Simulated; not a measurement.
## Structure optimisation: iron, omega (AlB2-type)

These are results of DFT, revPBE, plane waves (420 eV) with PAW, scalar-relativistic, not measurements. The PAW files were generated under PBE, with cores re-solved for the functional.

k-point mesh 9×9×13, Fermi-Dirac smearing 0.05 eV, starting moments 2.50 ×3 μB. Cell and atoms relax.

Starting structure:

```yaml
crystal:
  lattice:
    - [4.052459318, 0.0, 0.0]
    - [-2.026229659, 3.5095327172, 0.0]
    - [0.0, 0.0, 2.4841575619]
  atoms:
    - { symbol: Fe, position: [0.0, 0.0, 0.0], spin: 2.5 }
    - { symbol: Fe, position: [0.3333333333, 0.6666666667, 0.5], spin: 2.5 }
    - { symbol: Fe, position: [0.6666666667, 0.3333333333, 0.5], spin: 2.5 }
hamiltonian:
  xc: revpbe
  pseudopotentials:
    kind: paw
    paw:
      Fe: "pseudopotentials/Fe.paw"
basis:
  ecutwfc: 420
  fft_grid_basis: typed
kpoints:
  mp_grid: { grid: [9, 9, 13], shift: [0, 0, 0] }
magnetization:
  spin_polarized: true
scf:
  occupations: { method: fermi_dirac, width: 0.05 }
relax:
  max_steps: 60
  f_tol: 0.01
  cell: {}
output:
  write_density: true
  write_potential: true
  elf: true
  volumetric_format: npy
```

Task: What cell does the relaxation end in?

Result: P6/mmm (spin ignored) with a = 4.222 Å, c = 2.410 Å (c/a = 0.571); 12.40 Å³ per atom against 11.78 at the start (5.3 %).

Task: How much energy does the relaxation gain?

Result: 61.1 meV per atom.

Task: Which magnetic state does it end in?

Result: ferromagnetic, net 2.59 μB per atom; moments 2.68, 2.59 ×2 μB.

Time and hardware: the revPBE relaxation behind this (3 atoms in its input) took 57 s of wall time on 2 threads of Intel Xeon Platinum 8375C (Ice Lake). Launch command: `dft run input.yaml --threads 2 --pin off --max-ram 5120MiB --backend cpu --events-out ev --progress --plain --runs-dir out`. The host was shared, and the program was a development build.
